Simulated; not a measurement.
# MgZnO2 (ordering on zincblende) by several functionals

All numbers come from a PAW code. Spin-unpolarised throughout. Whether this structure exists isn't addressed.

The cell is MgZnO2, ordered on the zincblende lattice (R3m) with 4 atoms a cell; cell and atoms were relaxed with r2SCAN. Space group R3m (No. 160), trigonal; a = 3.228 Å, c = 15.709 Å in the conventional setting, 11.81 Å³ an atom. Around Mg lie 4 O at 1.96–1.97 Å; around Zn lie 4 O at 1.97–1.98 Å; around O lie 3 Mg at 1.96 Å and 1 Zn at 1.97 Å; around O lie 1 Mg at 1.97 Å and 3 Zn at 1.98 Å.

```xyz
4
Lattice="1.6138 0.9317 5.2364 -1.6138 0.9317 5.2364 0.0000 -1.8634 5.2364" Properties=species:S:1:pos:R:3 pbc="T T T"
Mg    1.6138    0.9317    5.2559
Zn    0.0000    0.0000    7.8423
O     0.0000    0.0000    5.8727
O     0.0000    0.0000   13.7565
```

Relaxed lattice by functional, symmetry kept:

| functional | k mesh | a (Å) | c (Å) | volume (Å³/atom) |
| --- | --- | --- | --- | --- |
| PBE | 10×10×10 | 3.268 | 15.894 | 12.25 |
| r2SCAN | 8×8×8 | 3.228 | 15.709 | 11.81 |

Gaps on the r2SCAN cell, each the least over its mesh and the special points:
```tsv
level	k mesh	gap (eV)	kind	edges	least direct gap (eV)	rough cost
PBE	10×10×10	1.72	direct	Γ	1.72	15 core-seconds
r2SCAN	10×10×10	2.22	direct	Γ	2.22	40 core-seconds
HSE06	6×6×6	3.41	direct	Γ	3.41	4 core-minutes
PBE0	6×6×6	4.11	direct	Γ	4.11	4 core-minutes
```
PBE: smearing of 0.02 eV; the others have fixed occupations.
Wave cutoffs: 420 eV, 500 eV (r2SCAN).
Costs come from shared machines and give only the order; PBE's includes the band path. The runs had 2 threads of Arm Neoverse V2 (shared host).

HSE06 gives a direct gap of 3.41 eV at Γ. With r2SCAN, at Γ the top three valence levels group as 2+1 from the top, spread over 272 meV.

r2SCAN covers 29 % of the step from PBE to HSE06, while HSE06 needs about 6 times r2SCAN's cost (on a coarser mesh). All these functionals give a gap of the same kind, direct.

r2SCAN (ground state on 8×8×8): The clamped-ion dielectric constant comes out as 3.52 along x and y, 3.40 along z. Born charges, averaged over directions: Mg +1.89, Zn +1.99, O -2.03 to -1.84 e.

The splittings at Γ are without spin-orbit coupling, which regroups them where it is of like size or larger.
